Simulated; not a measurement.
# Two states of InFeO$_{3}$

```
In Fe O
1.0
    13.00941    0.00000    0.00000
    -0.51969   -3.40449    0.00000
     0.00000    0.00000   19.11286
In Fe O
2 2 6
Direct
  0.99527 0.08305 0.44473
  0.47591 0.30262 0.52143
  0.22723 0.63804 0.53118
  0.73009 0.88614 0.50079
  0.06727 0.58841 0.51287
  0.57163 0.88364 0.47807
  0.37620 0.71612 0.55385
  0.89156 0.99137 0.52913
  0.23147 0.18560 0.47822
  0.70524 0.41621 0.55527
```

Level: PBE, with U_eff = 3.36 eV on Fe d (all-electron-ortho-atomic projectors), dipole correction along c with an applied field of 0.016 V/Å; 420 eV; 2×5×1 (shifted by 0.5, 0, 0 steps) mesh; fermi-dirac occupations (width 0.1 eV); the program, fixed geometry.

State A: Fe3 up, Fe4 down, O8 down, O9 up, O10 down (collinear spin). State B: Fe3 up, Fe4 up, O8 down, O9 up, O10 up (collinear spin).

**Question.** Which state is lower, and how do they differ?

**Answer.** State A is lower by 4.8 meV an atom at zero smearing; in free energy at this smearing B lies +4.3 meV an atom from A. So small a gap isn't resolved on this mesh where a state is a metal.

```
state  free energy (meV/atom)  largest moment in a small sphere (μB)  net moment (μB/cell)  gap on mesh (eV)  pressure (GPa)  largest force (eV/Å)
    A                     0.0                                   3.62                  1.15             metal            -2.5                  3.28
    B                     4.3                                   3.60                  8.90             metal            -2.6                  3.61
```

Origin: a slab in vacuum, so it need not be a known compound. Caveats: the exchange-correlation potential is rough where the density is thin; another magnetic order, which this cell may not hold, can open a gap; the k mesh is coarse if the cell is a metal; atoms or cell far from equilibrium; stress is the mean over slab and vacuum.

Timing: of two timed runs behind this (inputs of 10 atoms), the shorter took 36 s of wall time and the longer 47 s, on 4 threads (processor not recorded). The program was a development build.
